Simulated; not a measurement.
NbC: all-electron results

```
Nb C
1.0
     0.00000    2.41979    2.41979
     2.41979    0.00000    2.41979
     2.41979    2.41979    0.00000
Nb C
1 1
Direct
  0.00000 0.00000 0.00000
  0.25000 0.25000 0.25000
```

Atoms are numbered in the order listed.

The cell was built from the zincblende type and relaxed in the same program, and has space group F-43m; it needn't be a known or the stable phase.

Spin polarisation is left out, and whether a magnetic state lies lower isn't shown here.

All numbers are computed: DFT, PBE, all-electron LAPW, scalar-relativistic; DFT, PBE, PAW with the program's default frozen-core files, scalar-relativistic.

For LAPW: a Γ-centred 12×12×12 k mesh, Fermi–Dirac smearing of 0.05 eV, basis error target 0.5 meV/atom, no spin polarisation. PAW takes a cutoff of 420 eV at this cell. The runs share mesh, smearing and spin set-up. Values come from LAPW unless marked.

```json
{"Band gap": "none: with an odd electron count and no spin polarisation the bands can't all be full, a metal in this set-up (spin order or a larger cell could open a gap)", "Density of states at the Fermi level (0.2 eV bin)": "1.01 states/eV per cell", "Löwdin charges (with 0.06 e of the cell spilling out of the atomic basis, so their sizes and signs hang on that basis)": "Nb1 0.77, C2 -0.71 e", "Bader charges (from the PAW run)": "Nb1 +1.68, C2 -1.68 e", "Volume per atom": "95.6 bohr³", "Pressure at this cell": "0.0 kbar"}
```

Cost: of two timed runs behind this (inputs of 2 atoms), the shorter needed 23 s of wall time and the longer 38 s, on one thread (processor not recorded). The program was a development build.
